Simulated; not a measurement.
The elements of this relaxed trial crystal are hidden behind letters.

```
lattice vectors (Å)
   3.3859    0.0000    0.0000
  -1.6929    2.9323    0.0000
   0.0000    0.0000    8.7048
fractional positions
X 0.0000 0.0000 0.0000
Z 0.3333 0.6667 0.3598
Z 0.6667 0.3333 0.6402
Q 0.0000 0.0000 0.5000
Q 0.6667 0.3333 0.2268
Q 0.3333 0.6667 0.7732
```

The calculation used DFT PBE, scalar-relativistic, plane waves, PAW. Plane waves to 420 eV, a 12×12×4 mesh through Γ for the 6-atom cell and 0.10 eV Gaussian smearing; no spin polarisation.

| Item | Value |
| --- | --- |
| Space group | P-3m1 (No. 164) |
| Conventional cell | a = 3.386 Å, c = 8.705 Å |
| Volume per atom | 14.40 Å³ |
| Density | 7.07 g/cm³ |
| Energy over the elements | −2.36 eV/atom |
| Gap on the 12×12×4 mesh of the 6-atom cell | 0 eV (a metal) |

Energies are uncorrected and count from the elements' standard states at the same level.

Question: X is an s-block element of period 6, Z is a d-block element of period 5 and Q is a p-block element of period 2. Which elements are they?

Answer: X = Ba, Z = Zr, Q = O, so the formula is BaZr2O3. Density times volume gives a mean mass of 7.07 × 14.40/1.6605 = 61.3 u per atom, and this set has 61.3 u. Ba is surrounded by 6 O at 2.78 Å, 6 Ba at 3.39 Å and 6 Zr at 3.69 Å; around Zr lie 6 O at 2.27–2.30 Å, 3 Zr at 3.13 Å, 6 Zr at 3.39 Å, 1 O at 3.60 Å and 3 Ba at 3.69 Å; around O on a site of symmetry -3m lie 6 Zr at 2.30 Å; 1 more site not described. Other sets within the hints have nearly the same mass, so mass alone doesn't settle it; this one was computed.

A structure relaxed within its symmetry needn't be a true minimum. Another cell of the same search, in Cmcm, lies 128 meV/atom lower, so this cell isn't the stable form at this level.

Wall times, where recorded: PBE single point (6 atoms), 11 s on one thread; PBE cell relaxation (3 runs, 6 to 12 atoms), 13 to 88 s each on 1 to 4 threads. They ran on Arm Neoverse V2. Launch command of the longest: `dft run input.yaml --threads 1 --pin off --max-ram 2560MiB --backend cpu --events-out ev --progress --plain --runs-dir out`. Each time covers all that its run computed. The hosts were shared, so the times are rough. The program was a development build.
